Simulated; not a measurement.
## Mo, beta-Sn type: geometry optimisation

Theory: DFT, LDA (PW92), plane waves (420 eV) with PAW, scalar-relativistic. The PAW files were generated under PBE, with cores re-solved for the functional.

k-point mesh 13×13×9, Fermi-Dirac smearing 0.1 eV, no spin polarisation. Cell and atoms relax.

Starting structure:

```
Mo
1.0
    -2.46557    2.46557    1.34620
     2.46557   -2.46557    1.34620
     2.46557    2.46557   -1.34620
Mo
2
Direct
  0.00000 0.00000 0.00000
  0.75000 0.25000 0.50000
```

Q: The pressure at the start is -4.6 GPa. By how much does the volume change?

A: From 16.37 to 15.31 Å³ per atom, -6.5 %. The final cell has a = 2.607 Å, b = 5.340 Å, c = 8.798 Å.

The cell has left the beta-Sn structure type; it ends in Fddd.

Q: How much energy does the relaxation gain?

A: 629.9 meV per atom.

The k-point mesh keeps fewer symmetry operations than the starting structure has, so the cell can leave it.

Run time: the run behind this (2 atoms in its input) took 87 s of wall time on 2 threads (processor not recorded). The program was a development build.
